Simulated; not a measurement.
# LaI2: the cost of one run

Computed with an electronic-structure code (DFT PBE + D3(BJ), scalar-relativistic, plane waves, PAW, unless a step's input says otherwise).

2 further runs of the same task are left out: 1 that didn't finish, 1 set aside as unsound or not needed.

## (1) Starting point

The structure is tetragonal, space group I4/mmm (No. 139). The conventional cell has a = 3.915 Å, b = 3.915 Å, c = 14.023 Å, α = 90.00°, β = 90.00°, γ = 90.00°. La (site symmetry 4/mmm) has 8 I at 3.35 Å as nearest neighbours. I (site symmetry 4mm) is surrounded by 4 La at 3.35 Å.

Coordinates:

```
CELL_PARAMETERS angstrom
-1.95732 1.95732 7.01127
1.95732 -1.95732 7.01127
1.95732 1.95732 -7.01127
ATOMIC_POSITIONS crystal
La 0.00000 0.00000 0.00000
I 0.36551 0.36551 0.00000
I 0.63449 0.63449 0.00000
```

At PBE, an earlier run found 1.32 GPa for this cell of 35.815 Å³/atom (8×8×8 mesh), no gap.

## (2) At the given cell

The input, input.yaml:

```yaml
crystal:
  lattice:
    - [-1.9573229483, 1.9573229483, 7.0112651678]
    - [1.9573229483, -1.9573229483, 7.0112651678]
    - [1.9573229483, 1.9573229483, -7.0112651678]
  atoms:
    - { symbol: La, position: [0.0, 0.0, 0.0] }
    - { symbol: I, position: [0.3655108962, 0.3655108962, 0.0] }
    - { symbol: I, position: [0.6344891038, 0.6344891038, 0.0] }
basis:
  ecutwfc: 420
  ecutrho_ratio: 4
kpoints:
  mp_grid: { grid: [8, 8, 8] }
hamiltonian:
  xc: pbe
  dispersion: d3bj
scf:
  occupations: { method: gaussian, width: 0.05 }
output:
  forces: true
  stress: true
  eigenvalues: true
relax:
  f_tol: 0.02
  max_steps: 40
  cell: { stress_tol: 0.2, fix: [volume] }
```

Command:

```sh
$ dft run input.yaml --threads 4 --pin off --max-ram 6144MiB --backend cpu --events-out ev --progress --plain --runs-dir out
```

What time and memory should one allow on 4 threads of Arm Neoverse V2, shared host?

About 8.1 s, with a peak of 0.52 GiB.
